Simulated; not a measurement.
The calculation used an electronic-structure code, DFT PBE, scalar-relativistic, plane waves, PAW. Cutoff 420 eV, Γ-centred meshes of about 0.25 Å⁻¹ or finer for metals and 0.3 Å⁻¹ for insulators (2π included), Gaussian smearing. No spin polarisation.

Relaxed structures of Hf5Cl2, with energies over the first row. Coordination counts Hf atoms around Cl (those within 1.25 times the shortest such distance or 1.15 times the sum of covalent radii, 1.27 where that leaves under three).

| # | form | sites | V (Å³/atom) | coordination | ΔE (meV/atom) |
| --- | --- | --- | --- | --- | --- |
| 1 | P6_3/mmc | Hf 4f, 2c, 4e; Cl 4f | 23.7 | Cl 3 | 0 |
| 2 | R-3m | Hf 6c, 3a, 6c; Cl 6c | 23.7 | Cl 3 | 29 |

A further structure, relaxed alike:

```
Hf Cl
1.0
     3.25311    0.00000    0.00000
    -1.62656    2.81728    0.00000
     0.00000    0.00000   17.96407
Hf Cl
5 2
Direct
  0.66667 0.33333 0.28166
  0.33333 0.66667 0.71834
  0.00000 0.00000 0.00000
  0.66667 0.33333 0.85633
  0.33333 0.66667 0.14367
  0.33333 0.66667 0.38333
  0.66667 0.33333 0.61667
```

Question: Place it among the others.

Answer: It is the highest, 62 meV/atom above row 1, with space group P-3m1 (No. 164) and 23.5 Å³/atom. Counting Hf atoms around Cl, this cell and row 1 both have Cl 3. Around Hf on a site of symmetry 3m lie 3 Cl at 2.62 Å and 9 Hf at 3.11–3.25 Å; Hf on a site of symmetry -3m has 12 Hf at 3.19–3.25 Å; around Hf on a second site of symmetry 3m lie 12 Hf at 3.11–3.25 Å; around Cl lie 3 Hf at 2.62 Å and 6 Cl at 3.25 Å.

The k mesh leaves some 4 meV/atom of noise in the energy of each metallic cell. These runs have no spin–orbit coupling, which can matter for Hf. With atoms moved at random, row 1 and the further cell came back. Row 2 had no clear such test and can be a saddle point.

Run times: 3 of the runs behind this (PBE cell relaxation; inputs of 7 to 14 atoms) needed 2.8 to 11 min of wall time each, on one thread of Intel Xeon 6975P-C (Granite Rapids). Launch command: `dft run input.yaml --threads 1 --pin off --max-ram 2560MiB --backend cpu --events-out ev --progress --plain --runs-dir out`. The hosts were shared with other jobs. The program was a development build.
